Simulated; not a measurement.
Level of theory: DFT PBE, scalar-relativistic, plane waves, PAW. Cutoff 420 eV, Γ-centred meshes of about 0.25 Å⁻¹ or finer for metals and 0.3 Å⁻¹ for insulators (2π included), Gaussian smearing. No spin polarisation.

All energies are static (0 K, no zero-point motion).

Compare these two cells of Mg₂Zn₃O, each relaxed at this level.

A.

```xyz
12
Lattice="3.0078 0.0000 0.0000 -1.5039 2.6048 0.0000 0.0000 0.0000 22.5269" Properties=species:S:1:pos:R:3 pbc="T T T"
Mg    1.5039    0.8683   12.5355
Mg    0.0000    1.7366    9.9913
Mg    0.0000    1.7366    1.2721
Mg    1.5039    0.8683   21.2548
Zn    0.0000    0.0000   18.9775
Zn    0.0000    1.7366   16.8951
Zn    0.0000    0.0000   14.8128
Zn    0.0000    0.0000    7.7141
Zn    1.5039    0.8683    5.6317
Zn    0.0000    0.0000    3.5493
O     0.0000    0.0000   11.2634
O     0.0000    0.0000    0.0000
```

B.

```xyz
6
Lattice="3.0200 0.0000 0.0000 -1.5100 2.6154 0.0000 0.0000 0.0000 11.1382" Properties=species:S:1:pos:R:3 pbc="T T T"
Mg    1.5100    0.8718    9.8917
Mg    0.0000    1.7436    1.2466
Zn    0.0000    1.7436    7.6495
Zn    0.0000    0.0000    5.5691
Zn    1.5100    0.8718    3.4887
O     0.0000    0.0000    0.0000
```

**Question.** Which form is favoured at zero pressure, and by what margin per atom?

**Answer.** B is lower, by 39 meV/atom. A has space group P6_3/mmc (No. 194), 14.7 Å³/atom and no gap on its mesh; B has space group P-3m1 (No. 164), 14.7 Å³/atom and no gap. In A, Mg is surrounded by 3 O at 2.15 Å, 3 Zn at 2.86 Å and 9 Mg at 3.01–3.08 Å; Zn on a site of symmetry 3m has 3 Zn at 2.71 Å, 3 Mg at 2.86 Å and 6 Zn at 3.01 Å; O has 6 Mg at 2.15 Å; 1 more site not described. In B, around Mg lie 3 O at 2.14 Å, 3 Zn at 2.84 Å and 9 Mg at 3.02–3.04 Å; around Zn on a site of symmetry 3m lie 3 Zn at 2.71 Å, 3 Mg at 2.84 Å and 6 Zn at 3.02 Å; O is surrounded by 6 Mg at 2.14 Å; 1 more site not described. Both come from trial cells of a structure search.

Trial moments fell under 0.15 μB along the way in P6_3/mmc and P-3m1; another start might hold them. With atoms moved at random, B ended within 5 meV/atom of its own energy, in a cell of lower symmetry. Other cells relaxed within their symmetry can be saddle points.

Wall-clock times, where recorded: PBE single point (4 runs, 6 to 12 atoms), 5.9 to 11 s each on one thread; PBE cell relaxation (2 runs, 6 to 12 atoms), 42 s to 1.7 min each on one thread; PBE phonon run, 6.5 min on 3 threads. They ran on Intel Xeon 6975P-C (Granite Rapids). Launch command of the longest: `dft run input.yaml --threads 3 --pin off --max-ram 7680MiB --backend cpu --events-out ev --progress --plain --runs-dir out`. Each time covers all that its run computed. The hosts were shared with other jobs. The program was a development build.
